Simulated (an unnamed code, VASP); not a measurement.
# Cross-check of Al24SiH2Cl2O36 (dichlorosilane on alpha-Al2O3(0001)) between VASP and the unnamed code, part 2 of 2

Aim: how closely do two programs agree when they are given the same cell, functional and k mesh? The cell is taken from a series of runs on this material, whose earlier steps may have relaxed, scaled, displaced or heated it; both programs get it as it stands.

VASP 6.6.1 and the unnamed code.

So far: The structure; VASP: single point, PBE with D3(BJ).

**3. The unnamed code: single point, PBE with D3(BJ)**

Level of this step: the unnamed code beside VASP: Kohn-Sham DFT, plane waves, PBE with D3(BJ) (unnamed code).

The unnamed code runs on its default PAW (the set named soft_2) files.

The same cell, functional, mesh and smearing now go to the unnamed code, which takes its cutoff from its data sets.

Input file input.yaml:

```yaml
crystal:
  lattice:
    - [9.58, 0.0, 0.0]
    - [-4.79, 8.29652, 0.0]
    - [0.0, 0.0, 22.04645]
  atoms:
    - { symbol: Al, position: [0.0, 0.0, 0.13317] }
    - { symbol: Al, position: [0.33671, 0.17057, 0.23172] }
    - { symbol: Al, position: [0.99847, 0.99916, 0.25914] }
    - { symbol: Al, position: [0.33333, 0.16667, 0.08559] }
    - { symbol: Al, position: [0.16667, 0.33333, 0.12346] }
    - { symbol: Al, position: [0.1705, 0.33683, 0.24155] }
    - { symbol: O, position: [0.15396, 0.99116, 0.08382] }
    - { symbol: O, position: [0.00884, 0.1628, 0.08382] }
    - { symbol: O, position: [0.3372, 0.34604, 0.08382] }
    - { symbol: O, position: [0.49482, 0.17398, 0.28044] }
    - { symbol: O, position: [0.32809, 0.32512, 0.28132] }
    - { symbol: O, position: [0.17765, 0.00711, 0.27818] }
    - { symbol: O, position: [0.00545, 0.33644, 0.18273] }
    - { symbol: O, position: [0.16463, 0.17202, 0.18314] }
    - { symbol: O, position: [0.32224, 0.49075, 0.18065] }
    - { symbol: Al, position: [0.0, 0.5, 0.13317] }
    - { symbol: Al, position: [0.33456, 0.66325, 0.2318] }
    - { symbol: Al, position: [0.99852, 0.49986, 0.26493] }
    - { symbol: Al, position: [0.33333, 0.66667, 0.08559] }
    - { symbol: Al, position: [0.16667, 0.83333, 0.12346] }
    - { symbol: Al, position: [0.16706, 0.83388, 0.24331] }
    - { symbol: O, position: [0.15396, 0.49116, 0.08382] }
    - { symbol: O, position: [0.00884, 0.6628, 0.08382] }
    - { symbol: O, position: [0.3372, 0.84604, 0.08382] }
    - { symbol: O, position: [0.49482, 0.66959, 0.28069] }
    - { symbol: O, position: [0.32697, 0.82044, 0.27925] }
    - { symbol: O, position: [0.17696, 0.50441, 0.27958] }
    - { symbol: O, position: [0.00762, 0.83931, 0.18319] }
    - { symbol: O, position: [0.16248, 0.67115, 0.18273] }
    - { symbol: O, position: [0.32834, 0.99168, 0.18242] }
    - { symbol: Al, position: [0.5, 0.0, 0.13317] }
    - { symbol: Al, position: [0.83305, 0.16701, 0.23317] }
    - { symbol: Al, position: [0.50061, 8.0e-05, 0.26892] }
    - { symbol: Al, position: [0.83333, 0.16667, 0.08559] }
    - { symbol: Al, position: [0.66667, 0.33333, 0.12346] }
    - { symbol: Al, position: [0.66322, 0.33431, 0.24188] }
    - { symbol: O, position: [0.65396, 0.99116, 0.08382] }
    - { symbol: O, position: [0.50884, 0.1628, 0.08382] }
    - { symbol: O, position: [0.8372, 0.34604, 0.08382] }
    - { symbol: O, position: [0.99847, 0.17418, 0.27851] }
    - { symbol: O, position: [0.82413, 0.32227, 0.27917] }
    - { symbol: O, position: [0.67788, 0.00174, 0.27932] }
    - { symbol: O, position: [0.50737, 0.33051, 0.18072] }
    - { symbol: O, position: [0.66417, 0.1698, 0.18269] }
    - { symbol: O, position: [0.8274, 0.49293, 0.18295] }
    - { symbol: Al, position: [0.5, 0.5, 0.13317] }
    - { symbol: Al, position: [0.82765, 0.66508, 0.23222] }
    - { symbol: Al, position: [0.50128, 0.50052, 0.30167] }
    - { symbol: Al, position: [0.83333, 0.66667, 0.08559] }
    - { symbol: Al, position: [0.66667, 0.83333, 0.12346] }
    - { symbol: Al, position: [0.66391, 0.82746, 0.24236] }
    - { symbol: O, position: [0.65396, 0.49116, 0.08382] }
    - { symbol: O, position: [0.50884, 0.6628, 0.08382] }
    - { symbol: O, position: [0.8372, 0.84604, 0.08382] }
    - { symbol: O, position: [0.99343, 0.67312, 0.27867] }
    - { symbol: O, position: [0.8267, 0.82249, 0.2793] }
    - { symbol: O, position: [0.67476, 0.50399, 0.28029] }
    - { symbol: O, position: [0.50786, 0.83366, 0.18273] }
    - { symbol: O, position: [0.66879, 0.6768, 0.18027] }
    - { symbol: O, position: [0.8331, 0.99511, 0.18343] }
    - { symbol: Si, position: [0.22973, 0.27239, 0.40624] }
    - { symbol: Cl, position: [0.17559, 0.23787, 0.49708] }
    - { symbol: Cl, position: [0.47983, 0.46699, 0.40686] }
    - { symbol: H, position: [0.22801, 0.12958, 0.38057] }
    - { symbol: H, position: [0.14181, 0.34485, 0.37805] }
kpoints:
  mp_grid: { grid: [2, 2, 1] }
hamiltonian:
  xc: pbe
  dispersion: d3bj
scf:
  occupations: { method: fermi_dirac, width: 0.025 }
output:
  forces: true
```

Run with:

```
dft run input.yaml --threads 4 --pin off --max-ram 8192MiB --backend cpu --events-out ev --progress --plain --runs-dir out
```

Numbers of over 12 decimals in the logs are rounded to 6 here.

The program printed:

```text
Engine: dft, aarch64-unknown-linux-gnu
Pseudopotentials: kind: paw
Pseudopotential: Al, paw, valence charge 3, recommended cutoff 420 eV (normal), Al.paw
Pseudopotential: O, paw, valence charge 6, recommended cutoff 420 eV (normal), O.paw
Pseudopotential: Si, paw, valence charge 4, recommended cutoff 420 eV (normal), Si.paw
Pseudopotential: Cl, paw, valence charge 7, recommended cutoff 420 eV (normal), Cl.paw
Pseudopotential: H, paw, valence charge 1, recommended cutoff 420 eV (normal), H.paw
Functional definition: PBE
  parameter kappa = 0.804
  parameter beta = 0.066725
  exchange = pbe_x(kappa = kappa, mu = beta*pi^2/3)
  correlation = pbe_c(beta = beta)
Crystal: 65 atoms, lattice volume = 1752.266 Å³
Basis set: ecut = 420 eV, 34135 PW (Γ), exchange–correlation on 144×144×300 points (8 copies of the dense FFT grid, shifted against one another)
Bands: 219, of which v1, the nominal top of the filled ones, is band 154 counted from 1 (153 counted from 0)
Symmetry: 1 space group operations
Space group: P1 (ITA 1), of the structure as read, at distance tolerance 1.2e-4 Å
k-points: 4
Non-local potential: Al, projectors of the file, l = 0: 2, l = 1: 2, l = 2: 1
Non-local potential: O, projectors of the file, l = 0: 2, l = 1: 2, l = 2: 1
Non-local potential: Si, projectors of the file, l = 0: 2, l = 1: 2, l = 2: 2
Non-local potential: Cl, projectors of the file, l = 0: 2, l = 1: 2, l = 2: 2
Non-local potential: H, projectors of the file, l = 0: 2, l = 1: 1
PAW form: soft (Blöchl's): semilocal exchange-correlation on the pseudo side does not see the compensation charge
PAW one-centre angular grid: Al, 110 points (default); XC on 64 Gauss nodes
PAW one-centre angular grid: O, 110 points (default); XC on 64 Gauss nodes
PAW one-centre angular grid: Si, 110 points (default); XC on 64 Gauss nodes
PAW one-centre angular grid: Cl, 110 points (default); XC on 64 Gauss nodes
PAW one-centre angular grid: H, 110 points (default); XC on 64 Gauss nodes
Initial density: superposition of atomic densities (neutral atoms: chi_scale 0, normalization atom), corrected by the library's trained network
Initial wavefunctions: pseudopotential atomic-orbital guess
Functional: x = pbe(κ = 0.804, μ = 0.219515), c = pbe(β = 0.066725)
SCF iter   1: F=—  HF=-36243.642251 eV  |F-HF|=—  |Δ(HF+E_count)|=         —  Δρ=1.89e-3  dr2=9.80e-2  ethr=1.77e-3  ⟨swp⟩=8.0  Hψ=4813  notcnv=0  defer=150
preconditioner: auto → Resta (q_TF=auto, 2.042 Å⁻¹)  ε∞=2.1  [insulator: Δε(μ)=4.971 eV  Ē_g=14.962 eV  σ=0.025 eV  W_gap=1.00  n_scr=248 (ndim 8)  ℏωp=15.6 eV  f_vac=0.612  D(μ)=0.00/eV (n_scr^D=0)  ε∞_Penn≈2.1  vacuum switching on, ρ_ref=1.6e-2 e/Å³]
SCF iter   2: F=—  HF=-36243.622791 eV  |F-HF|=—  |Δ(HF+E_count)|=   1.95e-2  Δρ=9.85e-4  dr2=1.21e-2  ethr=3.18e-5  ⟨swp⟩=3.0  Hψ=1639  notcnv=0  defer=237
SCF iter   3: F=—  HF=-36243.629237 eV  |F-HF|=—  |Δ(HF+E_count)|=   6.45e-3  Δρ=4.04e-4  dr2=2.83e-3  ethr=3.91e-6  ⟨swp⟩=3.0  Hψ=1296  notcnv=0  defer=77
automatic band count: iteration 3 solves 179 bands in place of 219: the levels show a gap, and the empty bands left out lie too high to hold charge; the band table lists the bands solved (type scf.n_extra_bands for more)
SCF iter   4: F=—  HF=-36243.633757 eV  |F-HF|=—  |Δ(HF+E_count)|=   4.52e-3  Δρ=1.58e-4  dr2=3.52e-4  ethr=9.20e-7  ⟨swp⟩=4.2  Hψ=1767  notcnv=0  defer=77
SCF iter   5: F=—  HF=-36243.633944 eV  |F-HF|=—  |Δ(HF+E_count)|=   1.87e-4  Δρ=4.76e-5  dr2=2.83e-5  ethr=1.14e-7  ⟨swp⟩=3.0  Hψ=1305  notcnv=0  defer=77
SCF iter   6: F=—  HF=-36243.633942 eV  |F-HF|=—  |Δ(HF+E_count)|=   2.04e-6  Δρ=1.52e-5  dr2=2.99e-6  ethr=9.18e-9  ⟨swp⟩=3.0  Hψ=1871  notcnv=0  defer=77
SCF iter   7: F=—  HF=-36243.633946 eV  |F-HF|=—  |Δ(HF+E_count)|=   3.83e-6  Δρ=4.42e-6  dr2=2.56e-7  ethr=9.70e-10  ⟨swp⟩=2.0  Hψ=1162  notcnv=0  defer=77
SCF iter   8: F=-36243.633947 eV  HF=-36243.633947 eV  |F-HF|=1.13e-8  |Δ(HF+E_count)|=   7.79e-7  Δρ=1.91e-6  dr2=4.73e-8  ethr=3.25e-11  ⟨swp⟩=5.0  Hψ=2989  notcnv=0
SCF 1 converged in 8 iterations: F = -36243.633947 eV  dr2 = 4.73e-8
  greatest PAW one-centre occupation: 0.910 electrons in one spin orbital (limit 2), on the Cl atom at site 61 (counted from 0), in its partial waves of l = 0
SCF converged after 8 iterations
Free energy (F): -36243.633947 eV
Harris-Foulkes:  -36243.633947 eV  (|F-HF|=1.13e-8)
Internal energy: -36243.633947 eV  (E = F + TS)
E sigma→0 (E₀):  -36243.633947 eV
Fermi energy:    0.146976 eV
--- Per-component energies (eV) ---
  E_band       = -2623.696150
  E_kinetic    = 7483.537709
  E_local      = -192434.317889  (includes V_loc(G=0)·N_el)
  E_nonlocal   = 2047.711633
  E_hartree    = 93084.911039
  E_xc         = -3964.392310
  E_vxc        = -4487.690966  (∫ρ·V_xc dr)
  E_paw        = -18768.495677  (= ΣΔE_a)
  E_vpaw       = -1402.842158  (= ΣTr[D̂ρ^β])
  E_aug_tail   = 0.089013  (compensation charges beyond the density's cutoff)
  E_ewald      = 76317.986797
  E_disp       = -10.664262  (pairwise vdW)
  E_smearing   = -0.000000  (= −TS)
  E_closure    = -0.000000  (closes the sum)
  Σ components = -36243.633947   (vs F -36243.633947, Δ=0.00e0)
--- Forces (eV/Å), atoms counted from 1 ---
  atom   1  Al    -0.02841819    -0.06064826    -0.93735727
  atom   2  Al    -0.01541324     0.01522583     0.00618877
  atom   3  Al    -0.00299329     0.00969254     0.00414854
  atom   4  Al     0.20365302     0.14554080    -0.07042967
  atom   5  Al    -0.01724446     0.35053594    -0.00237590
  atom   6  Al     0.02618111    -0.01943694     0.01651250
  atom   7  O     -0.00205291     0.02768404     0.15776060
  atom   8  O     -0.00395787     0.03058676     0.19621558
  atom   9  O     -0.03634355    -0.19462393     0.02186510
  atom  10  O      0.00973681    -0.01106695     0.01560004
  atom  11  O      0.00377780    -0.00471643    -0.01058144
  atom  12  O     -0.00097844    -0.00163619     0.01659667
  atom  13  O      0.00266080     0.00412560    -0.00888102
  atom  14  O     -0.00168295     0.00985393     0.00374600
  atom  15  O      0.00122689    -0.00607791     0.00609151
  atom  16  Al     0.06921704    -0.01550166    -0.49487237
  atom  17  Al     0.00550540     0.00190921    -0.00333818
  atom  18  Al     0.00175462    -0.01073549     0.00472316
  atom  19  Al     0.10232109    -0.18093378    -0.07191855
  atom  20  Al     0.08961664     0.07275336     0.24320392
  atom  21  Al    -0.00369715    -0.00579031    -0.02314589
  atom  22  O     -0.18456119     0.02108847    -0.07108252
  atom  23  O     -0.08981682     0.07786496     0.20762137
  atom  24  O      0.01123381    -0.07890339     0.13441966
[...]
atom  58  O      0.01391730    -0.00456578     0.00051714
  atom  59  O     -0.00289813     0.00952994     0.00317609
  atom  60  O     -0.00094992    -0.00473789    -0.00625740
  atom  61  Si    -0.01221227     0.03412924     0.01428018
  atom  62  Cl     0.01374036    -0.01202692    -0.01673085
  atom  63  Cl     0.01007112     0.00114476     0.00752112
  atom  64  H      0.00404912     0.00310104     0.00613238
  atom  65  H     -0.00723774    -0.01895169    -0.00754126
  max |Σ_I F_I| component: 1.10e-4 eV/Å
```

Wall time 28 s (4 threads of Arm Neoverse V1, shared host); peak memory 6.6 GiB.

**4. Differences**

Known differences besides the potentials themselves: the cutoff is 420 eV in the unnamed code and 520 eV in VASP (PREC = Accurate, projectors in real space). Total energies have different zeros and are not compared.

Both answers:

| quantity | unnamed code | VASP | difference |
| --- | --- | --- | --- |
| gap on the k mesh (eV) | 5.030 | 5.059 | -0.029 |

Forces on 10 of the 65 atoms, those with the largest forces and the largest differences (eV/Å; atoms numbered as in POSCAR):

| atom | unnamed code x, y, z | VASP x, y, z |
| --- | --- | --- |
| Al1 | -0.028, -0.061, -0.937 | -0.027, -0.059, -0.964 |
| Al5 | -0.017, 0.351, -0.002 | -0.016, 0.348, -0.023 |
| Al7 | 0.069, -0.015, -0.495 | 0.067, -0.015, -0.520 |
| Al17 | -0.246, -0.158, 0.089 | -0.245, -0.157, 0.068 |
| Al19 | 0.012, 0.039, 0.583 | 0.012, 0.038, 0.564 |
| Al21 | -0.020, -0.035, 0.011 | -0.025, -0.041, 0.080 |
| Al22 | -0.275, 0.000, -0.057 | -0.275, 0.000, -0.095 |
| Al23 | 0.200, -0.307, 0.116 | 0.198, -0.306, 0.095 |
| Si61 | -0.012, 0.034, 0.014 | -0.010, 0.040, 0.057 |
| Cl62 | 0.014, -0.012, -0.017 | 0.024, -0.003, -0.066 |

The forces differ by 16 meV/Å r.m.s., which is 13.5 % of the r.m.s. force of 0.120 eV/Å (both taken over all components). A gap on the mesh is an upper bound, since the band edges may lie between its points. Where the cell holds vacuum, a pressure given here is an average over it and none of the material.

**5. Results**

| Property | Result |
| --- | --- |
| r.m.s. force difference (single point, PBE with D3(BJ)) | 16 meV/Å |

The r.m.s. force difference is 16 meV/Å (single point, PBE with D3(BJ)), beyond the 12 meV/Å picked in this series as the mark of a large difference. What causes the difference of the single point, PBE with D3(BJ) pair stays open here. How closely two codes agree says nothing of how well the functional describes the real material.

[Lines on the potential files, build, host, timing and source positions are cut from VASP's logs without a mark.]

[Logs are printed without paths, hosts, clocks, repeated set-up lines and the standing remarks that a program may print on its own settings, such as how far it seeks lower states.]

[Hosts, paths, dates, database ids (printed as entryN), source tags and the programs' standing remarks are cut or masked in the printed files.]

[VASP runs that did not converge can be left out without a line of their own.]
